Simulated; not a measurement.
Level of theory: DFT PBE, scalar-relativistic, plane waves, PAW. All cells share a 420 eV cutoff and Γ-centred k meshes spaced about 0.3 Å⁻¹ or finer (0.25 for metals, 2π included). Collinear spin where magnetic atoms keep a moment.

These are static total energies at zero pressure.

Compare these two cells of Ti₃SiPd₂, each relaxed at this level.

A. (no moments)

```yaml
crystal:
  lattice:
    - [2.87891, 0.00000, 0.00000]
    - [0.00000, 2.87891, 0.00000]
    - [0.00000, 0.00000, 11.16742]
  atoms:
    - { symbol: Ti, position: [0.00000, 0.00000, 0.66121] }
    - { symbol: Ti, position: [0.00000, 0.00000, 0.31783] }
    - { symbol: Ti, position: [0.50000, 0.50000, 0.83476] }
    - { symbol: Si, position: [0.50000, 0.50000, 0.16410] }
    - { symbol: Pd, position: [0.00000, 0.00000, 0.02772] }
    - { symbol: Pd, position: [0.50000, 0.50000, 0.49439] }
```

B. (no moments)

```yaml
crystal:
  lattice:
    - [4.71225, 0.00000, 0.00000]
    - [0.00000, 7.95187, 0.00000]
    - [0.00000, 0.00000, 4.90507]
  atoms:
    - { symbol: Ti, position: [0.75000, 0.33971, 0.68754] }
    - { symbol: Ti, position: [0.75000, 0.66029, 0.68754] }
    - { symbol: Ti, position: [0.75000, 0.00000, 0.69712] }
    - { symbol: Ti, position: [0.25000, 0.66029, 0.31246] }
    - { symbol: Ti, position: [0.25000, 0.33971, 0.31246] }
    - { symbol: Ti, position: [0.25000, 0.00000, 0.30289] }
    - { symbol: Si, position: [0.75000, 0.50000, 0.17995] }
    - { symbol: Si, position: [0.25000, 0.50000, 0.82005] }
    - { symbol: Pd, position: [0.75000, 0.17540, 0.18096] }
    - { symbol: Pd, position: [0.75000, 0.82460, 0.18096] }
    - { symbol: Pd, position: [0.25000, 0.82460, 0.81903] }
    - { symbol: Pd, position: [0.25000, 0.17540, 0.81903] }
```

Problem. Which is lower in energy, and by how much?

Solution. B is lower, by 44 meV/atom. A has space group P4mm (No. 99), 15.4 Å³/atom and no gap on its mesh; B has space group Pmma (No. 51), 15.3 Å³/atom and no gap. Counting Pd or Ti atoms around Si (for each partner element, those within 1.25 times its shortest distance or 1.15 times the sum of covalent radii, where it is the nearest in units of that sum or under 1.3), A has Si 8 and B has Si 10. In A, Ti on its first site has 4 Pd at 2.76 Å and 8 Ti at 2.81–2.88 Å; Si has 4 Pd at 2.54 Å, 4 Ti at 2.66 Å and 4 Si at 2.88 Å; around Pd on its first site lie 4 Si at 2.54 Å, 4 Pd at 2.88 Å, 4 Ti at 2.96 Å and 1 Ti at 3.24 Å; 3 more sites not described. In B, Ti on a site of symmetry m is surrounded by 2 Ti at 2.55–2.70 Å, 4 Si at 2.73–2.80 Å, 4 Pd at 2.75–2.81 Å and 2 Ti at 2.99 Å; around Si lie 2 Pd at 2.58 Å, 8 Ti at 2.73–2.80 Å and 2 Si at 2.94 Å; around Pd lie 1 Si at 2.58 Å, 8 Ti at 2.75–2.89 Å and 3 Pd at 2.79–2.95 Å; 1 more site not described. Both come from trial cells of a structure search.

Trial moments fell under 0.15 μB along the way in P4mm and Pmma; another start might hold them. Cells relaxed within their symmetry can be saddle points.

Wall-clock times with 6 to 12 atoms in the input, where recorded: PBE single point (2 runs), 18 to 46 s each; PBE cell relaxation (2 runs), 56 s to 13 min each. They ran on one thread of Intel Xeon 6975P-C (Granite Rapids). Launch command: `dft run input.yaml --threads 1 --pin off --max-ram 2560MiB --backend cpu --events-out ev --progress --plain --runs-dir out`. The times give a sense of scale, and aren't a controlled comparison. The hosts were shared with other jobs. The program was a development build.
